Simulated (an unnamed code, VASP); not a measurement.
# One calculation of Hf2H, two programs

The input INCAR:

```
PREC     = Accurate       # precision mode
ENCUT    = 600            # plane-wave cutoff, eV
EDIFF    = 1E-6           # SCF threshold, eV
ISMEAR   = 0              # smearing method
SIGMA    = 0.1            # smearing width, eV
LREAL    = False          # projectors in reciprocal space
LASPH    = True           # aspherical terms in the spheres
NELM     = 80             # most SCF steps
ALGO     = Normal         # electronic algorithm
ISIF     = 3              # what is computed and relaxed
LWAVE    = False          # write WAVECAR
LCHARG   = False          # write CHGCAR
GGA      = PE             # functional
IBRION   = 2              # ionic algorithm
NSW      = 90             # ionic steps
EDIFFG   = -0.04          # ionic threshold
```

KPOINTS

```
regular mesh
0
Gamma
  6 6 6
```

POSCAR

```
Hf2H
1.0
    0.0000000000      3.1479995100      3.1479995100
    3.1479995100      0.0000000000      3.1479995100
    3.1479995100      3.1479995100      0.0000000000
Hf H
2 1
Direct
    0.2500000000      0.2500000000      0.2500000000
    0.7500000000      0.7500000000      0.7500000000
    0.0000000000      0.0000000000      0.0000000000
```

Input for the unnamed code:

```yaml
crystal:
  lattice:
    - [0.0, 3.14799951, 3.14799951]
    - [3.14799951, 0.0, 3.14799951]
    - [3.14799951, 3.14799951, 0.0]
  atoms:
    - { symbol: Hf, position: [0.25, 0.25, 0.25] }
    - { symbol: Hf, position: [0.75, 0.75, 0.75] }
    - { symbol: H, position: [0.0, 0.0, 0.0] }
basis:
  ecutwfc: 420
kpoints:
  mp_grid: { grid: [6, 6, 6] }
hamiltonian:
  xc: pbe
scf:
  occupations: { method: gaussian, width: 0.1 }
  lower_state_search: "off"
output:
  forces: true
  stress: true
  eigenvalues: true
relax:
  adjacent_minimum: "off"
  f_tol: 0.04
  max_steps: 70
  cell: { stress_tol: 0.4 }
```

Change from the starting cell: species swapped into the Mg2Si type (Fm-3m, No. 225).

Alike in both runs: task relaxation of cell and atoms; functional PBE; k mesh 6 × 6 × 6; occupations gaussian, width 0.1 eV; no spin polarisation.

```csv
,VASP,unnamed code
version,VASP 6.6.1,unnamed code
potentials or method,"VASP PAW PBE potentials, release 64 (Hf_pv, H)","scalar-relativistic, plane waves, PAW"
plane-wave cutoff (eV),600,420
valence electrons in the cell,21,53
```

The unnamed code gave:

- gap on the k mesh at the Fermi level, each at its own relaxed structure (eV): none
- relaxed volume (Å³/atom): 16.60
- relaxed cell length with the largest relative difference (Å): 4.130
- energy change over the relaxation (meV/atom): -213

Q: Estimate VASP's values.

A: gap on the k mesh at the Fermi level, each at its own relaxed structure (eV): none; relaxed volume (Å³/atom): 16.48; relaxed cell length with the largest relative difference (Å): 4.120; energy change over the relaxation (meV/atom): -221.

A gap of «none» marks a metal or a gap that the smearing closes. The two sets of potentials don't hold the same shells in valence.

Caveats: the volume moved by over 15 % (VASP). Spin-orbit coupling is left out, which matters for the levels of Hf.

Time and hardware:

- unnamed code: 10 s of wall time on 1 thread of an Arm Neoverse V1, started by `dft run input.yaml --threads 1 --pin off --max-ram 2560MiB --backend cpu --events-out ev --progress --plain --runs-dir out`.

Each time is that of a single run on a host shared with other jobs, which can slow it. The unnamed code's time covers its whole relaxation, of 5 steps. The unnamed code was a development build. These times show the scale of the cost.
